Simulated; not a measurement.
# HfNiF6 (element-swapped structure): how the settings move a relaxation, part 2 of 2

How sensitive is a relaxation of HfNiF6 (element-swapped structure) to its settings? A reference run comes first, then three runs with altered input.

Reference level DFT r2SCAN+U, plane waves, PAW, scalar-relativistic, collinear spin.

## 4. Changing settings: scf.algorithm direct_min, chi_scale 0.0

input.yaml

```yaml
crystal:
  lattice:
    - [0.0, 3.964934, 3.964934]
    - [3.964934, 0.0, 3.964934]
    - [3.964934, 3.964934, 0.0]
  atoms:
    - { symbol: F, position: [0.24491, 0.24491, 0.75509] }
    - { symbol: F, position: [0.75509, 0.75509, 0.24491] }
    - { symbol: F, position: [0.75509, 0.24491, 0.24491] }
    - { symbol: F, position: [0.24491, 0.75509, 0.75509] }
    - { symbol: F, position: [0.24491, 0.75509, 0.24491] }
    - { symbol: F, position: [0.75509, 0.24491, 0.75509] }
    - { symbol: Ni, position: [0.5, 0.5, 0.5], spin: 1.8 }
    - { symbol: Hf, position: [0.0, 0.0, 0.0] }
kpoints:
  mp_grid: { grid: [4, 4, 4], shift: [0, 0, 0] }
magnetization:
  spin_polarized: true
scf:
  occupations: { method: fermi_dirac, width: 0.0101 }
  algorithm: direct_min
  initial_density: { chi_scale: 0.0 }
hamiltonian:
  pseudopotentials: { kind: paw }
  xc: r2scan
  hubbard:
    projectors: all-electron-ortho-atomic
    sites:
      - { species: Ni, l: d, u_eff: 3.29 }
      - { species: F, l: p, u_eff: 0.0 }
    v: [{ species: [Ni, F], l: [d, p], v: 0.46, r_cut: 2.427 }]
basis:
  ecutwfc: 500
output:
  forces: true
  stress: true
  eigenvalues: true
relax:
  max_steps: 40
  cell: {}
```

On the command line:

```bash
$ dft run input.yaml --threads 1 --pin off --max-ram 2560MiB --backend cpu --events-out ev --progress --plain --runs-dir out
```

Standard output (excerpt; [...] marks lines left out):

```text
Warning: RAYON_NUM_THREADS=1 ignored (pool sized by the plan → 1); use --threads N
F: projections on atomic orbitals take those of the free atom [He] 2s2 2p5, of charge +0.00 (hamiltonian.pseudopotentials.projection_atoms); the dataset's partial waves leave at most 1.6e-8 of an orbital's norm unspanned inside its sphere
[...]
    - { symbol: F, position: [0.7499003338723729, 0.25009966612762713, 0.25009966612762713] }
    - { symbol: F, position: [0.2500996661276269, 0.7499003338723731, 0.7499003338723731] }
    - { symbol: F, position: [0.25009966612762713, 0.7499003338723729, 0.25009966612762713] }
    - { symbol: F, position: [0.7499003338723731, 0.2500996661276269, 0.7499003338723731] }
    - { symbol: Ni, position: [0.5, 0.5, 0.5] }
    - { symbol: Hf, position: [-3.418096532267315e-20, 2.050857919360384e-20, 6.836193064534543e-21] }
```

It took 6.1 min on 1 thread of an x86-64 CPU, shared host; peak memory 1.2 GiB.

With the changed solver and start the energy agrees within 0.5 meV/atom. Cost: 49 SCF cycles against 65, 6.1 min against 2.4 min.

## 5. A further run, with the input changed

input.yaml

```yaml
crystal:
  lattice:
    - [0.0, 3.964934, 3.964934]
    - [3.964934, 0.0, 3.964934]
    - [3.964934, 3.964934, 0.0]
  atoms:
    - { symbol: F, position: [0.24491, 0.24491, 0.75509] }
    - { symbol: F, position: [0.75509, 0.75509, 0.24491] }
    - { symbol: F, position: [0.75509, 0.24491, 0.24491] }
    - { symbol: F, position: [0.24491, 0.75509, 0.75509] }
    - { symbol: F, position: [0.24491, 0.75509, 0.24491] }
    - { symbol: F, position: [0.75509, 0.24491, 0.75509] }
    - { symbol: Ni, position: [0.5, 0.5, 0.5], spin: 1.8 }
    - { symbol: Hf, position: [0.0, 0.0, 0.0] }
kpoints:
  mp_grid: { grid: [4, 4, 4], shift: [0, 0, 0] }
magnetization:
  spin_polarized: true
scf:
  occupations: { method: fermi_dirac, width: 0.0101 }
  convergence: { dr2_threshold: 0.0001 }
hamiltonian:
  pseudopotentials: { kind: paw }
  xc: r2scan
  hubbard:
    projectors: all-electron-ortho-atomic
    sites:
      - { species: Ni, l: d, u_eff: 3.29 }
      - { species: F, l: p, u_eff: 0.0 }
    v: [{ species: [Ni, F], l: [d, p], v: 0.46, r_cut: 2.427 }]
basis:
  ecutwfc: 500
output:
  forces: true
  stress: true
  eigenvalues: true
relax:
  max_steps: 40
  cell: {}
accuracy: medium
```

On the command line:

```bash
$ dft run input.yaml --threads 1 --pin off --max-ram 2560MiB --backend cpu --events-out ev --progress --plain --runs-dir out
```

Standard output (excerpt; [...] marks lines left out):

```text
Warning: scf.convergence.dr2_threshold = 1e-4 eV is looser than this run's default, which is 1e-7 eV or tighter. The error in the forces grows as the threshold's square root, so leave the key out unless less accurate forces are enough
Warning: relax.cell: scf.convergence.dr2_threshold = 1e-4 eV is looser than the 8e-10 eV advised for a relaxation that steers and ends on the stress (1e-10 eV for each atom of the cell: 8). What an SCF threshold leaves in a stress goes as its square root, and in the free energy as the [...]
Warning: RAYON_NUM_THREADS=1 ignored (pool sized by the plan → 1); use --threads N
[...]
    - [3.994242676028602, 3.994242676028602, 3.0689167004769095e-35]
  atoms:
    - { symbol: F, position: [0.25011551886822425, 0.25011551886822425, 0.7498844811317756] }
    - { symbol: F, position: [0.7498844811317757, 0.7498844811317757, 0.25011551886822414] }
    - { symbol: F, position: [0.7498844811317756, 0.25011551886822425, 0.2501155188682243] }
    - { symbol: F, position: [0.25011551886822414, 0.7498844811317757, 0.7498844811317757] }
    - { symbol: F, position: [0.25011551886822425, 0.7498844811317756, 0.2501155188682243] }
    - { symbol: F, position: [0.7498844811317757, 0.25011551886822414, 0.7498844811317757] }
    - { symbol: Ni, position: [0.49999999999999994, 0.49999999999999994, 0.49999999999999994] }
    - { symbol: Hf, position: [-3.828268116139401e-19, -8.203431677441579e-20, 1.2305147516162358e-19] }
```

Wall time 2.4 min (1 thread of an x86-64 CPU, shared host); peak memory 1.1 GiB.

## 6. A look at that input

The program finished normally, with warnings (end state compared, force scf threshold loose, stress scf threshold loose). Its log warns: «scf.convergence.dr2_threshold = 1e-4 eV is looser than this run's default, which is 1e-7 eV or tighter. The error in the forces grows as the threshold's square root ...»

The suspect setting: scf.convergence.dr2_threshold is 0.0001. With so loose a criterion, "converged" says little: forces and stress carry the leftover error to first order.

To undo it: delete scf.convergence.dr2_threshold (the default then holds).

Same state: the changed convergence setting leaves the energy within 0.5 meV/atom. Cost: 44 SCF cycles against 65.

## 7. Side by side

What follows sums up all 2 parts.

```
                                                                     run     ending   energy change  pressure (GPa)  gap (eV)  abs. moment (μB)  force (eV/Å)  cycles     time
                                                               reference  converged               0             0.0      6.05              2.05          0.00      65  2.4 min
1: preconditioner local_kerker, xc lda, f_tol 0.05, max_displacement 0.3  converged  not comparable             0.0      3.62              2.04          0.05      51     74 s
                              2: scf.algorithm direct_min, chi_scale 0.0  converged    0.0 meV/atom             0.0      6.05              2.05          0.00      49  6.1 min
                                3: dr2_threshold 0.0001, accuracy medium  converged    0.0 meV/atom             0.0      6.05              2.05          0.01      44  2.4 min
```

**Reading.** Of the converged runs whose energies compare with the reference's, none moves it noticeably. Of the variants the dearest is «scf.algorithm direct_min, chi_scale 0.0» (6.1 min), the cheapest «preconditioner local_kerker, xc lda, f_tol 0.05, max_displacement 0.3» (74 s), on a shared host. The gap of the reference lacks spin-orbit coupling, though the cell holds Hf.

Caveats on the reference run: its magnetic state comes from one start and may not be the lowest; spin-orbit coupling, which can shrink the gap with elements this heavy, is left out.
